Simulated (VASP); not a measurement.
# H on Co(0001): binding against coverage, part 8 of 12

Aim: adsorption energy and work function of H on Co(0001) from low coverage to a full layer.

VASP 6.6.1, plane waves and PAW; the level of theory is named at each step.

Still holding for the runs below: The magnetic state follows from one typed start and may not be the lowest.

So far. Step 14 (The vacuum level with the adsorbate, coverage 2/4 …): The vacuum level lies 4.91 eV above the Fermi level at the upper face; the two faces differ by 0.05 eV, the step that the slab's dipole of -0.007 e·Å makes.

### Step 15. Relaxing the adsorbate, coverage 3/4, k-mesh 6×6×1

Level of this step: PBE, spin-polarised from a ferromagnetic start; plane waves and PAW (Co, H) (VASP).

System of this step: Co16H3 (Co(0001)). The cell holds 19 atoms: 16 Co and 3 H. Cell: a = 4.976 Å, b = 4.976 Å, c = 21.037 Å, α = 90.0°, β = 90.0°, γ = 60.0°. It derives from Co. 3 H over fcc sites of a 2 x 2 cell of Co(0001). Vacuum lies along c.

Input file INCAR:

```
SYSTEM = Co16H3
PREC = Normal
ENCUT = 320
EDIFF = 1E-05
NELM = 120
ISMEAR = 1
SIGMA = 0.15
LREAL = Auto
ALGO = Fast
GGA = PE
NBANDS = 121
ISPIN = 2
MAGMOM = 2 2 2 2 2 2 2 2 2 2 2 2 2 2 2 2 0 0 0
LASPH = .TRUE.
LMAXMIX = 4
LORBIT = 11
LWAVE = .FALSE.
LCHARG = .FALSE.
KPAR = 4
NCORE = 2
IBRION = 2
NSW = 45
ISIF = 2
EDIFFG = -0.03
POTIM = 0.4
MAXMIX = 40
IDIPOL = 3
LDIPOL = .TRUE.
DIPOL = 0.5 0.5 0.529
```

Input file POSCAR:

```
Co16H3
1.0
    4.9760102422      0.0000000000      0.0000000000
    2.4880051211      4.3093512792      0.0000000000
    0.0000000000      0.0000000000     21.0369379516
Co H
16 3
Selective dynamics
Direct
    0.8333333300      0.3333333300      0.3565157600  F F F
    0.3333333300      0.3333333300      0.3565157600  F F F
    0.8333333300      0.8333333300      0.3565157600  F F F
    0.3333333300      0.8333333300      0.3565157600  F F F
    0.0000000000      0.0000000000      0.4521719200  F F F
    0.5000000000      0.0000000000      0.4521719200  F F F
    0.0000000000      0.5000000000      0.4521719200  F F F
    0.5000000000      0.5000000000      0.4521719200  F F F
    0.8333333300      0.3333333300      0.5501126000  T T T
    0.3333333300      0.3333333300      0.5501126000  T T T
    0.8333333300      0.8333333300      0.5501126000  T T T
    0.3333333300      0.8333333300      0.5501126000  T T T
    0.0000000000      0.0000000000      0.6425013900  T T T
    0.5000000000      0.0000000000      0.6425013900  T T T
    0.0000000000      0.5000000000      0.6425013900  T T T
    0.5000000000      0.5000000000      0.6425013900  T T T
    0.1666666700      0.1666666700      0.6805297400  T T T
    0.6666666700      0.1666666700      0.6805297400  T T T
    0.1666666700      0.6666666700      0.6805297400  T T T
```

Input file KPOINTS:

```
Automatic mesh
0
Gamma
6 6 1
0 0 0
```

PAW data sets: Co and H (PBE family, release 64).

Command:

```console
> mpirun -np 8 vasp_std
```

Output:

```text
[banner, memory and clock lines left out]
running    8 mpi-ranks, on    1 nodes
[...]
LDA part: xc-table for (Slater+PW92), standard interpolation
 POSCAR, INCAR and KPOINTS ok, starting setup
[...]
entering main loop
       N       E                     dE             d eps       ncg     rms          rms(c)
DAV:   1     0.965734923835E+03    0.96573E+03   -0.47422E+04  3412   0.911E+02
DAV:   2    -0.452864713905E+02   -0.10110E+04   -0.92799E+03  3388   0.258E+02
DAV:   3    -0.133075460760E+03   -0.87789E+02   -0.79578E+02  3642   0.104E+02
DAV:   4    -0.135338723484E+03   -0.22633E+01   -0.22531E+01  3728   0.193E+01
[...]
RMM:  39    -0.118421280442E+03   -0.39033E-04   -0.20640E-06  2041   0.327E-03    0.108E-02
RMM:  40    -0.118421291120E+03   -0.10678E-04   -0.52129E-07  1807   0.237E-03    0.781E-03
RMM:  41    -0.118421297843E+03   -0.67236E-05   -0.14617E-07  1258   0.167E-03
   1 F= -.11842130E+03 E0= -.11841505E+03  d E =-.118421E+03  mag=    26.1195
[... from here on, the cycles between the ionic steps are left out ...]
   2 F= -.11851385E+03 E0= -.11850741E+03  d E =-.925542E-01  mag=    26.1481
   3 F= -.11855573E+03 E0= -.11854888E+03  d E =-.134430E+00  mag=    26.1851
   4 F= -.11857107E+03 E0= -.11856403E+03  d E =-.153417E-01  mag=    26.2005
   5 F= -.11857648E+03 E0= -.11856930E+03  d E =-.207533E-01  mag=    26.2123
   6 F= -.11858210E+03 E0= -.11857507E+03  d E =-.562020E-02  mag=    26.2382
   7 F= -.11858530E+03 E0= -.11857851E+03  d E =-.882217E-02  mag=    26.2757
   8 F= -.11858848E+03 E0= -.11858141E+03  d E =-.318038E-02  mag=    26.3133
   9 F= -.11859206E+03 E0= -.11858438E+03  d E =-.675605E-02  mag=    26.4121
  10 F= -.11859477E+03 E0= -.11858693E+03  d E =-.270623E-02  mag=    26.4677
  11 F= -.11859525E+03 E0= -.11858735E+03  d E =-.318734E-02  mag=    26.4925
  12 F= -.11859530E+03 E0= -.11858739E+03  d E =-.324183E-02  mag=    26.5007
  13 F= -.11859594E+03 E0= -.11858807E+03  d E =-.640882E-03  mag=    26.5316
 trial-energy change:   -0.000641  1 .order   -0.000736   -0.001678    0.000206
 step:   2.3566(harm=  2.4622)  dis= 0.00906  next Energy=  -118.595957 (dE=-0.656E-03)
 reached required accuracy - stopping structural energy minimisation
```

It took 12 min on 8 MPI ranks of AMD EPYC 7R43, shared host; peak memory 2.1 GiB.

From OUTCAR (step 15):

```text
  Total       -3.5251340     -3.5251340     -3.5260700      0.0000000      0.0000000     -0.0000000
  in kB      -12.5201788    -12.5201788    -12.5235029      0.0000000      0.0000000     -0.0000000
  external PRESSURE =     -12.5212868 kB  Pullay stress =       0.0000000 kB

 POSITION                                       TOTAL-FORCE (eV/Angst)
 -----------------------------------------------------------------------------------
      4.97601      1.43645      7.50000        -0.000000     -0.001162      0.344862
      2.48801      1.43645      7.50000        -0.000000     -0.000000      0.291594
      6.22001      3.59113      7.50000         0.001006      0.000581      0.344862
      3.73201      3.59113      7.50000        -0.001006      0.000581      0.344862
      0.00000      0.00000      9.51231        -0.000000     -0.000000     -0.337464
      2.48801      0.00000      9.51231         0.000000     -0.042178     -0.332186
      1.24400      2.15468      9.51231        -0.036527      0.021089     -0.332186
      3.73201      2.15468      9.51231         0.036527      0.021089     -0.332186
      4.97601      1.43532     11.56051        -0.000000     -0.002567      0.011222
      2.48801      1.43645     11.56938        -0.000000     -0.000000     -0.009991
      6.22099      3.59169     11.56051         0.002223      0.001283      0.011222
      3.73103      3.59169     11.56051        -0.002223      0.001283      0.011222
      0.00000      0.00000     13.57259        -0.000000     -0.000000     -0.007030
      4.97601      4.29312     13.53053        -0.000000     -0.000558     -0.002493
[...]
-----------------------------------------------------------------------------------
    total drift:                                0.000017      0.000010      0.015468

  FREE ENERGIE OF THE ION-ELECTRON SYSTEM (eV)
  ---------------------------------------------------
  free  energy   TOTEN  =      -118.5959419900 eV

  energy  without entropy=     -118.5723384177  energy(sigma->0) =     -118.58807413

 magnetization (x)
# of ion       s       p       d       tot
------------------------------------------
    1       -0.007  -0.033   1.837   1.797
    2       -0.006  -0.031   1.842   1.806
    3       -0.007  -0.033   1.837   1.797
    4       -0.007  -0.033   1.837   1.797
    5       -0.012  -0.046   1.760   1.702
    6       -0.012  -0.046   1.779   1.721
    7       -0.012  -0.046   1.779   1.721
    8       -0.012  -0.046   1.779   1.721
    9       -0.009  -0.047   1.743   1.687
   10       -0.011  -0.049   1.806   1.746
   11       -0.009  -0.047   1.743   1.687
   12       -0.009  -0.047   1.743   1.687
   13       -0.006  -0.020   1.241   1.215
[...]
--------------------------------------------------
tot         -0.182  -0.590  27.486  26.714

[... 2 parts as in an earlier step ...]

[... 2 further parts left out ...]
[key lines of the parts left out:]
E-fermi :   1.1291
```

The steps of the relaxation:

```csv
step,energy less that of the first step (eV),largest force (eV/Å)
1,0.0000,0.7163
2,-0.0926,0.4574
3,-0.1344,0.2751
4,-0.1498,0.1643
5,-0.1552,0.1440
6,-0.1608,0.0930
7,-0.1640,0.1003
8,-0.1672,0.0813
9,-0.1708,0.1333
10,-0.1735,0.0837
11,-0.1739,0.0583
12,-0.1740,0.0492
13,-0.1746,0.0115
```

The atoms that moved most (Å):

```csv
atom,dx,dy,dz,length
H19,0.000,0.034,0.157,0.161
H18,0.029,-0.017,0.157,0.161
H17,-0.029,-0.017,0.157,0.161
Co13,0.000,0.000,0.056,0.056
Co14,0.000,-0.016,0.014,0.022
Co16,0.014,0.008,0.014,0.022
Co15,-0.014,0.008,0.014,0.022
Co9,0.000,-0.001,-0.012,0.012
```

Final coordinates:

```cif
data_structure
_symmetry_space_group_name_H-M 'P 1'
_symmetry_Int_Tables_number 1
_cell_length_a 4.9760
_cell_length_b 4.9760
_cell_length_c 21.0369
_cell_angle_alpha 90.000
_cell_angle_beta 90.000
_cell_angle_gamma 60.000
_cell_volume 451.10
loop_
_atom_site_label
_atom_site_type_symbol
_atom_site_fract_x
_atom_site_fract_y
_atom_site_fract_z
_atom_site_occupancy
Co1 Co 0.83333 0.33333 0.35652 1
Co2 Co 0.33333 0.33333 0.35652 1
Co3 Co 0.83333 0.83333 0.35652 1
Co4 Co 0.33333 0.83333 0.35652 1
Co5 Co 0.00000 0.00000 0.45217 1
Co6 Co 0.50000 0.00000 0.45217 1
Co7 Co 0.00000 0.50000 0.45217 1
Co8 Co 0.50000 0.50000 0.45217 1
Co9 Co 0.83346 0.33307 0.54953 1
Co10 Co 0.33333 0.33333 0.54996 1
Co11 Co 0.83346 0.83346 0.54953 1
Co12 Co 0.33307 0.83346 0.54953 1
Co13 Co 0.00000 0.00000 0.64518 1
Co14 Co 0.50188 0.99623 0.64318 1
Co15 Co 0.99623 0.50188 0.64318 1
Co16 Co 0.50188 0.50188 0.64318 1
H17 H 0.16276 0.16276 0.68801 1
H18 H 0.67447 0.16276 0.68801 1
H19 H 0.16276 0.67447 0.68801 1
```

Spin moment in the PAW sphere by atom:

```csv
atom,spin moment in the PAW sphere (μB)
Co1,1.80
Co2,1.81
Co3,1.80
Co4,1.80
Co5,1.70
Co6,1.72
Co7,1.72
Co8,1.72
Co9,1.69
Co10,1.75
Co11,1.69
Co12,1.69
Co13,1.22
Co14,1.56
Co15,1.56
Co16,1.56
H17,-0.02
H18,-0.02
H19,-0.02
```

The run ended after 13 ionic steps, 0.175 eV below its first step, once the forces on the free atoms met EDIFFG = -0.03.

### Step 16. The vacuum level with the adsorbate, coverage 3/4, k-mesh 6×6×1

Edit INCAR of step 15 so:

```diff
@@ -3,3 +3,3 @@
 ENCUT = 320
-EDIFF = 1E-05
+EDIFF = 1E-06
 NELM = 120
@@ -20,10 +20,6 @@
 NCORE = 2
-IBRION = 2
-NSW = 45
-ISIF = 2
-EDIFFG = -0.03
-POTIM = 0.4
-MAXMIX = 40
 IDIPOL = 3
 LDIPOL = .TRUE.
-DIPOL = 0.5 0.5 0.529
+DIPOL = 0.5 0.5 0.53
+LVHAR = .TRUE.
+LVACPOTAV = .TRUE.
```

Input file POSCAR:

```
Co16H3
1.0
    4.9760102422      0.0000000000      0.0000000000
    2.4880051211      4.3093512792      0.0000000000
    0.0000000000      0.0000000000     21.0369379516
Co H
16 3
Selective dynamics
Direct
    0.8333333300      0.3333333300      0.3565157600  F F F
    0.3333333300      0.3333333300      0.3565157600  F F F
    0.8333333300      0.8333333300      0.3565157600  F F F
    0.3333333300      0.8333333300      0.3565157600  F F F
    0.0000000000      0.0000000000      0.4521719200  F F F
    0.5000000000      0.0000000000      0.4521719200  F F F
    0.0000000000      0.5000000000      0.4521719200  F F F
    0.5000000000      0.5000000000      0.4521719200  F F F
    0.8334641809      0.3330716282      0.5495340209  T T T
    0.3333333300      0.3333333300      0.5499557486  T T T
    0.8334641809      0.8334641809      0.5495340209  T T T
    0.3330716282      0.8334641809      0.5495340209  T T T
    0.0000000000      0.0000000000      0.6451787397  T T T
    0.5018836708      0.9962326584      0.6431796137  T T T
    0.9962326584      0.5018836708      0.6431796137  T T T
    0.5018836708      0.5018836708      0.6431796137  T T T
    0.1627645576      0.1627645576      0.6880140424  T T T
    0.6744708947      0.1627645576      0.6880140424  T T T
    0.1627645576      0.6744708947      0.6880140424  T T T
```

KPOINTS is that of step 15.

Command:

```console
> mpirun -np 8 vasp_std
```

Output:

```text
[... set-up lines as in an earlier step ...]
 entering main loop
       N       E                     dE             d eps       ncg     rms          rms(c)
DAV:   1     0.960728423743E+03    0.96073E+03   -0.47357E+04  3412   0.910E+02
DAV:   2    -0.465098696062E+02   -0.10072E+04   -0.92428E+03  3388   0.258E+02
DAV:   3    -0.133253209413E+03   -0.86743E+02   -0.78599E+02  3647   0.103E+02
DAV:   4    -0.135481695283E+03   -0.22285E+01   -0.22183E+01  3712   0.192E+01
[...]
RMM:  46    -0.118596165647E+03   -0.30665E-05   -0.92855E-08  2628   0.126E-03    0.166E-03
RMM:  47    -0.118596167397E+03   -0.17509E-05   -0.66711E-08  2468   0.107E-03    0.955E-04
RMM:  48    -0.118596167604E+03   -0.20671E-06   -0.22226E-08  2086   0.654E-04
 [... a notice as in an earlier step ...]

   1 F= -.11859617E+03 E0= -.11858831E+03  d E =-.235857E-01  mag=    26.5328
```

The job ended after 3.8 min (8 MPI ranks; peak memory 1.9 GiB; 30 min of CPU time).

Parts of OUTCAR (step 16):

```text
  Total       -3.3153396     -3.3153396     -3.3007321      0.0000000      0.0000000      0.0000000
  in kB      -11.7750541    -11.7750541    -11.7231727      0.0000000      0.0000000      0.0000000
  external PRESSURE =     -11.7577603 kB  Pullay stress =       0.0000000 kB

 POSITION                                       TOTAL-FORCE (eV/Angst)
 -----------------------------------------------------------------------------------
      4.97601      1.43645      7.50000         0.000000     -0.001083      0.343844
      2.48801      1.43645      7.50000         0.000000      0.000000      0.290455
      6.22001      3.59113      7.50000         0.000938      0.000541      0.343844
      3.73201      3.59113      7.50000        -0.000938      0.000541      0.343844
      0.00000      0.00000      9.51231         0.000000      0.000000     -0.336715
      2.48801      0.00000      9.51231         0.000000     -0.042302     -0.332203
      1.24400      2.15468      9.51231        -0.036634      0.021151     -0.332203
      3.73201      2.15468      9.51231         0.036634      0.021151     -0.332203
      4.97601      1.43532     11.56051         0.000000     -0.003092      0.011864
      2.48801      1.43645     11.56938         0.000000      0.000000     -0.007508
      6.22099      3.59169     11.56051         0.002678      0.001546      0.011864
      3.73103      3.59169     11.56051        -0.002678      0.001546      0.011864
      0.00000      0.00000     13.57259         0.000000      0.000000     -0.007168
      4.97601      4.29312     13.53053         0.000000      0.000391     -0.001322
[...]
-----------------------------------------------------------------------------------
    total drift:                                0.000017      0.000010      0.034181

  FREE ENERGIE OF THE ION-ELECTRON SYSTEM (eV)
  ---------------------------------------------------
  free  energy   TOTEN  =      -118.5961676042 eV

  energy  without entropy=     -118.5725819244  energy(sigma->0) =     -118.58830571

 magnetization (x)
# of ion       s       p       d       tot
------------------------------------------
    1       -0.007  -0.033   1.837   1.798
    2       -0.006  -0.031   1.842   1.806
    3       -0.007  -0.033   1.837   1.798
    4       -0.007  -0.033   1.837   1.798
    5       -0.012  -0.046   1.760   1.702
    6       -0.012  -0.046   1.779   1.721
    7       -0.012  -0.046   1.779   1.721
    8       -0.012  -0.046   1.779   1.721
    9       -0.009  -0.047   1.743   1.687
   10       -0.011  -0.049   1.806   1.746
   11       -0.009  -0.047   1.743   1.687
   12       -0.009  -0.047   1.743   1.687
   13       -0.006  -0.020   1.240   1.214
[...]
--------------------------------------------------
tot         -0.182  -0.590  27.485  26.713

[... 2 parts as in an earlier step ...]

[... 1 further part left out ...]
[key lines of the parts left out:]
E-fermi :   1.1259
```

The planar average of the electrostatic potential oscillates, so the rows of the table below give means over windows of 1 Å about each position, cut where the curve ends. Its maxima inside the range that stand out by 2 % of the span (Å: eV): 8.5: -0.915, 10.5: -0.587, 12.6: -1.24. Its minima: 7.5: -22.1, 9.5: -22.3, 11.6: -22.2, 13.6: -22.3.

Zero at the Fermi level. Planar average of the electrostatic potential against height; means over each step:

```csv
height (Å),planar average of the electrostatic potential (eV)
0,4.92
1,4.98
2,4.99
3,4.99
4,4.98
5,4.87
6,3.56
7,-10.0
8,-10.4
9,-10.2
10,-10.6
11,-9.09
12,-11.9
13,-9.66
14,-12.0
15,2.39
16,4.77
17,4.90
18,4.91
19,4.91
20,4.91
```

At the end the adsorbate's closest contact with the slab is H-Co at 1.67 Å, 1.40 Å to the side of the slab's atom, and its lowest atom lies 0.90 Å above the highest atom of the slab.

The vacuum level lies 4.91 eV above the Fermi level at the upper face; the two faces differ by 0.08 eV, the step that the slab's dipole of -0.010 e·Å makes.

The program found no field-free point at its default tolerance, and its printed vacuum level lies off the flat part of the planar average, by -0.01 eV at the upper face; the levels here are read from the flat part.

(Part 8 of 12 ends here.)

[Lines on the potential files, build, host, timing and source positions are cut from VASP's logs without a mark.]

[Logs are printed without paths, hosts, clocks, repeated set-up lines and the standing remarks that a program may print on its own settings, such as how far it seeks lower states.]

[Hosts, paths, dates, database ids (printed as entryN), source tags and the programs' standing remarks are cut or masked in the printed files.]

[Runs that stopped without an error message from VASP are left out.]

[In band tables of VASP the shares of atoms and orbitals are scaled to a sum of 1 inside the atoms' spheres.]
